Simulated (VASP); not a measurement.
# GaAs in VASP: notebook, part 2 of 2

VASP 6.6.1. Earlier steps stand in the parts before.

## Step 3: Single point, PBE+D3(BJ)

This run uses another cell than the first one, of 202.81 Å³/atom, 1.033 times its volume.

Contents of INCAR:

```
ALGO = Normal
DIPOL = 0.5 0.5 0.500
EDIFF = 1E-6
ENCUT = 520
GGA = PE
IDIPOL = 3
ISIF = 2
ISMEAR = 0
IVDW = 12
LASPH = True
LCHARG = False
LDIPOL = True
LREAL = False
LWAVE = False
NBANDS = 16
NELM = 100
PREC = Accurate
SIGMA = 0.02
```

Contents of KPOINTS:

```
k-points
0
Gamma
  9 9 1
```

Contents of POSCAR:

```
GaAs
1.0
    4.0899056224      0.0000000000      0.0000000000
   -2.0449528112      3.5419621681      0.0000000000
    0.0000000000      0.0000000000     28.0000000000
Ga As
1 1
Direct
    0.3333333333      0.6666666667      0.5086071429
    0.6666666667      0.3333333333      0.4913928571
```

Potentials or basis: VASP PAW PBE potentials, release 64 (Ga_d, As).

The run is started by

```
> cat potpaw_PBE.64/Ga_d/POTCAR potpaw_PBE.64/As/POTCAR > POTCAR
> mpirun -np 1 vasp_std > vasp.out
```

OUTCAR:

```text
EDIFF = 1E-6
   ENCUT = 520
   GGA = PE
   ISIF = 2
   ISMEAR = 0
   IVDW = 12
   LASPH = True
   LREAL = False
   NELM = 100
   PREC = Accurate
 IVDW          = 12

 ion  position               nearest neighbor table
   1  0.333  0.667  0.509-   2 2.41   2 2.41   2 2.41
   2  0.667  0.333  0.491-   1 2.41   1 2.41   1 2.41

  LATTYP: Found a hexagonal cell.
 ALAT       =     4.0899056224
 C/A-ratio  =     6.8461237459

  Lattice vectors:

 A1 = (   4.0899056224,   0.0000000000,   0.0000000000)
 A2 = (  -2.0449528112,   3.5419621681,   0.0000000000)
 A3 = (   0.0000000000,   0.0000000000,  28.0000000000)

Analysis of symmetry for initial positions (statically):
=====================================================================
 Subroutine PRICEL returns:
 Original cell was already a primitive cell.

 Routine SETGRP: Setting up the symmetry group for a
 hexagonal supercell.

 Subroutine GETGRP returns: Found  6 space group operations
 (whereof  6 operations were pure point group operations)
 out of a pool of 24 trial point group operations.

The static configuration has the point symmetry C_3v.

Analysis of symmetry for dynamics (positions and initial velocities):
=====================================================================
 Subroutine PRICEL returns:
 Original cell was already a primitive cell.

 Routine SETGRP: Setting up the symmetry group for a
 hexagonal supercell.

 Subroutine GETGRP returns: Found  6 space group operations
 (whereof  6 operations were pure point group operations)
 out of a pool of 24 trial point group operations.

The dynamic configuration has the point symmetry C_3v.

 Subroutine INISYM returns: Found  6 space group operations
 (whereof  6 operations are pure point group operations),
 and found     1 'primitive' translations

----------------------------------------------------------------------------------------

                                     Primitive cell

  volume of cell :     405.6161

[... 101 lines left out ...]
   LHFCALC =     F    Hartree Fock is set to
   AEXX    =    0.0000 exact exchange contribution
   IVDW    =    12    specifies the selected vdW correction
   LEPSILON=     F    determine dielectric tensor
   LRPA    =     F    only Hartree local field effects (RPA)
 non-spin polarized calculation
 Gauss-broadening in eV      SIGMA  =   0.02
  energy-cutoff  :      520.00
  volume of cell :      405.62
 maximum number of plane-waves:     10959
   NGX = 15   NGY = 15   NGZ =105

 dipolmoment           0.000000      0.000000      0.000003 electrons x Angstroem

 number of electron      17.9999999 magnetization

 dipolmoment           0.000000      0.000000     -0.050345 electrons x Angstroem

 Free energy of the ion-electron system (eV)
  ---------------------------------------------------
  ext. energy  EPLUGINS =         0.00000000
  ---------------------------------------------------
  free energy    TOTEN  =        -7.45246780 eV

  energy without entropy =       -7.45246780  energy(sigma->0) =       -7.45246780

 E-fermi :  -4.0841     XC(G=0):  -1.5703

 val. band max:       -4.2123740242   @ k =   0.3333   0.3333   0.0000
 cond. band min:      -3.5860575660   @ k =   0.0000   0.0000   0.0000
 fundamental gap:      0.6263164583
 Fermi energy:        -4.0841363205

 k-point     1 :       0.0000    0.0000    0.0000
  band No.  band energies     occupation
      1     -18.8587      2.00000
      2     -18.7552      2.00000
      3     -18.7552      2.00000
      4     -18.7073      2.00000
      5     -18.7073      2.00000
      6     -15.3649      2.00000
[... 205 lines left out ...]
      3     -18.7524      2.00000
      4     -18.7193      2.00000
      5     -18.6820      2.00000
      6     -13.7790      2.00000
[... 8 lines left out ...]
     15       3.3911      0.00000
     16       3.7404      0.00000

------------------------ aborting loop because EDIFF is reached ----------------------------------------

 vacuum level on the upper side and lower side of the slab       (xc-potential included)        -0.315         0.302

 Edisp (eV)   -0.25645

 E8    (eV) :    -0.1221

  FORCE on cell =-STRESS in cart. coord.  units (eV):
  Direction    XX          YY          ZZ          XY          YZ          ZX
  --------------------------------------------------------------------------------------
  -------------------------------------------------------------------------------------
  Total      -0.73030    -0.73030     0.07947     0.00000     0.00000     0.00000
  in kB      -2.88469    -2.88469     0.31391     0.00000     0.00000     0.00000
  external pressure =       -1.82 kB  Pullay stress =        0.00 kB

 VOLUME and BASIS-vectors are now :
 -----------------------------------------------------------------------------
  energy-cutoff  :      520.00
  volume of cell :      405.62
      direct lattice vectors                 reciprocal lattice vectors
     4.089905622  0.000000000  0.000000000     0.244504419  0.141164692  0.000000000
    -2.044952811  3.541962168  0.000000000     0.000000000  0.282329385  0.000000000
     0.000000000  0.000000000 28.000000000     0.000000000  0.000000000  0.035714286

 POSITION                                       TOTAL-FORCE (eV/Angst)
 -----------------------------------------------------------------------------------
     -0.00000      2.36131     14.24100        -0.000000     -0.000000      0.167938
      2.04495      1.18065     13.75900         0.000000      0.000000     -0.167938
 -----------------------------------------------------------------------------------
    total drift:                                0.000002     -0.000002      0.000089

  FREE ENERGIE OF THE ION-ELECTRON SYSTEM (eV)
  ---------------------------------------------------
  free  energy   TOTEN  =        -7.7089152366 eV

  energy  without entropy=       -7.7089152366  energy(sigma->0) =       -7.70891524

 vacuum level on the upper side and lower side of the slab         0.650         1.279
```

OSZICAR:

```text
N       E                     dE             d eps       ncg     rms          rms(c)
DAV:   1     0.760488174276E+02    0.76049E+02   -0.67854E+03   472   0.777E+02
DAV:   2     0.256278539593E+00   -0.75793E+02   -0.72861E+02   472   0.160E+02
DAV:   3    -0.746190564547E+01   -0.77182E+01   -0.76746E+01   496   0.507E+01
[... 13 lines left out ...]
DAV:  17    -0.745242334105E+01   -0.54025E-04   -0.43344E-06   408   0.114E-02    0.139E-03
DAV:  18    -0.745245342190E+01   -0.30081E-04   -0.23045E-06   352   0.631E-03    0.404E-04
DAV:  19    -0.745245914682E+01   -0.57249E-05   -0.16081E-07   376   0.202E-03    0.402E-04
DAV:  20    -0.745246705970E+01   -0.79129E-05   -0.36915E-07   376   0.215E-03    0.113E-04
DAV:  21    -0.745246780491E+01   -0.74521E-06   -0.82184E-09   424   0.768E-04
   1 F= -.77089152E+01 E0= -.77089152E+01  d E =-.389195E-21
```

Run time: 1.8 min. Hardware: 1 thread of Intel Xeon 6975P-C (Granite Rapids), shared host; peak memory 0.45 GiB.

Results:

```yaml
Free_energy: -7.7089 eV
Largest_force: 0.168 eV/Å
Band_gap_on_the_k_mesh: 0.63 eV, indirect (least direct gap 1.02 eV)
Dispersion_energy_per_atom: -0.128 eV
```

Forces in eV/Å, atoms in the order of the input:
```
Ga   0.000  0.000  0.168
As   0.000  0.000 -0.168
```

A hybrid or GW would open this gap; PBE tends to underestimate it.

## Step 4: Single point, PBE+D3(BJ) (the clean substrate in the cell of the map)

Contents of INCAR:

```
ALGO     = Normal         # electronic algorithm
DIPOL    = 0.5 0.5 0.244
EDIFF    = 1E-7           # SCF threshold, eV
ENCUT    = 520            # plane-wave cutoff, eV
GGA      = PE             # functional
IDIPOL   = 3            
ISIF     = 2              # what is computed and relaxed
ISMEAR   = 0              # smearing method
IVDW     = 12             # dispersion correction
LASPH    = T              # aspherical terms in the spheres
LCHARG   = F              # write CHGCAR
LDIPOL   = T            
LREAL    = F              # projectors in reciprocal space
LWAVE    = F              # write WAVECAR
NBANDS   = 16             # bands
NELM     = 100            # most SCF steps
PREC     = Accurate       # precision mode
SIGMA    = 0.05           # smearing width, eV
```

KPOINTS is that of step 3.

Contents of POSCAR:

```
GaAs
1.0
    4.0237047014      0.0000000000      0.0000000000
   -2.0118523507      3.4846304888      0.0000000000
    0.0000000000      0.0000000000     17.5874964645
Ga As
1 1
Direct
    0.3333333333      0.6666666667      0.2608385152
    0.6666666667      0.3333333333      0.2274343030
```

Potentials or basis: VASP PAW PBE potentials, release 64 (Ga_d, As).

The run is started by

```
> cat potpaw_PBE.64/Ga_d/POTCAR potpaw_PBE.64/As/POTCAR > POTCAR
> mpirun -np 1 vasp_std > vasp.out
```

OUTCAR:

```text
EDIFF = 1E-7
   ENCUT = 520
   GGA = PE
   ISIF = 2
   ISMEAR = 0
   IVDW = 12
   LASPH = T
   LREAL = F
   NELM = 100
   PREC = Accurate
 IVDW          = 12

 ion  position               nearest neighbor table
   1  0.333  0.667  0.261-   2 2.40   2 2.40   2 2.40
   2  0.667  0.333  0.227-   1 2.40   1 2.40   1 2.40

  LATTYP: Found a hexagonal cell.
 ALAT       =     4.0237047014
 C/A-ratio  =     4.3709709757

  Lattice vectors:

 A1 = (   4.0237047014,   0.0000000000,   0.0000000000)
 A2 = (  -2.0118523507,   3.4846304888,   0.0000000000)
 A3 = (   0.0000000000,   0.0000000000,  17.5874964645)

Analysis of symmetry for initial positions (statically):
=====================================================================
 Subroutine PRICEL returns:
 Original cell was already a primitive cell.

 Routine SETGRP: Setting up the symmetry group for a
 hexagonal supercell.

 Subroutine GETGRP returns: Found  6 space group operations
 (whereof  6 operations were pure point group operations)
 out of a pool of 24 trial point group operations.

The static configuration has the point symmetry C_3v.
[... 155 lines left out ...]
 cond. band min:      -2.3944755097   @ k =   0.0000   0.0000   0.0000
 fundamental gap:      1.2203157764
 Fermi energy:        -3.3332703655

 k-point     1 :       0.0000    0.0000    0.0000
  band No.  band energies     occupation
      1     -18.0809      2.00000
      2     -17.9805      2.00000
      3     -17.9805      2.00000
      4     -17.9189      2.00000
      5     -17.9189      2.00000
      6     -14.7463      2.00000
[... 205 lines left out ...]
      3     -17.9800      2.00000
      4     -17.9308      2.00000
      5     -17.8916      2.00000
      6     -13.0380      2.00000
[... 8 lines left out ...]
     15       4.3735      0.00000
     16       4.4033      0.00000

------------------------ aborting loop because EDIFF is reached ----------------------------------------

 vacuum level on the upper side and lower side of the slab       (xc-potential included)        -0.387         0.367

 Edisp (eV)   -0.26628

 E8    (eV) :    -0.1266

  FORCE on cell =-STRESS in cart. coord.  units (eV):
  Direction    XX          YY          ZZ          XY          YZ          ZX
  --------------------------------------------------------------------------------------
  -------------------------------------------------------------------------------------
  Total       0.05718     0.05718     0.00649     0.00000     0.00000    -0.00000
  in kB       0.37149     0.37149     0.04214     0.00000     0.00000    -0.00000
  external pressure =        0.26 kB  Pullay stress =        0.00 kB

 VOLUME and BASIS-vectors are now :
 -----------------------------------------------------------------------------
  energy-cutoff  :      520.00
  volume of cell :      246.60
      direct lattice vectors                 reciprocal lattice vectors
     4.023704701  0.000000000  0.000000000     0.248527184  0.143487237  0.000000000
    -2.011852351  3.484630489  0.000000000     0.000000000  0.286974474  0.000000000
     0.000000000  0.000000000 17.587496464     0.000000000  0.000000000  0.056858576

 POSITION                                       TOTAL-FORCE (eV/Angst)
 -----------------------------------------------------------------------------------
     -0.00000      2.32309      4.58750         0.000000     -0.000000      0.014177
      2.01185      1.16154      4.00000        -0.000000      0.000000     -0.014177
 -----------------------------------------------------------------------------------
    total drift:                                0.000002     -0.000001     -0.000398

  FREE ENERGIE OF THE ION-ELECTRON SYSTEM (eV)
  ---------------------------------------------------
  free  energy   TOTEN  =        -7.7303657881 eV

  energy  without entropy=       -7.7303657881  energy(sigma->0) =       -7.73036579

 vacuum level on the upper side and lower side of the slab         1.140         1.921
```

OSZICAR:

```text
N       E                     dE             d eps       ncg     rms          rms(c)
DAV:   1     0.884887080602E+02    0.88489E+02   -0.73986E+03   392   0.878E+02
DAV:   2     0.501847060181E+00   -0.87987E+02   -0.83583E+02   472   0.190E+02
DAV:   3    -0.749229617263E+01   -0.79941E+01   -0.79558E+01   496   0.606E+01
[... 16 lines left out ...]
DAV:  20    -0.746408482738E+01   -0.37090E-05   -0.23010E-07   344   0.191E-03    0.136E-04
DAV:  21    -0.746408585605E+01   -0.10287E-05   -0.27628E-08   336   0.678E-04    0.122E-04
DAV:  22    -0.746408609654E+01   -0.24049E-06   -0.10388E-08   336   0.407E-04    0.596E-05
DAV:  23    -0.746408628725E+01   -0.19071E-06   -0.44569E-09   320   0.259E-04    0.283E-05
DAV:  24    -0.746408630461E+01   -0.17351E-07   -0.22572E-10   408   0.136E-04
   1 F= -.77303658E+01 E0= -.77303658E+01  d E =-.118879E-16
```

Wall time 77 s (1 thread of Intel Xeon 6975P-C (Granite Rapids), shared host); peak memory 0.37 GiB.

What came out:

| Quantity | Value |
| --- | --- |
| Free energy | -7.7304 eV |
| Largest force | 0.014 eV/Å |
| Band gap on the k mesh | 1.22 eV, indirect (least direct gap 1.31 eV) |
| Dispersion energy per atom | -0.133 eV |

Forces on the atoms (eV/Å):
```
Ga   0.000  0.000  0.014
As   0.000  0.000 -0.014
```

## Step 5: Overview

```tsv
cell	smearing	gap on the mesh (eV)	largest force (eV/Å)
P3m1, 196.3 Å³/atom	gaussian 0.02 eV	1.22	0.01
P3m1, 202.81 Å³/atom	gaussian 0.02 eV	0.63	0.17
the clean substrate in the cell of the map	gaussian 0.05 eV	1.22	0.01
```

Alike in all rows: task single point; level PBE+D3(BJ); potentials or basis VASP PAW PBE potentials, release 64 (Ga_d, As); no spin polarisation; k mesh 9 × 9 × 1; cutoff (eV) 520.

Absolute energies hang on the potentials; compare differences alone.
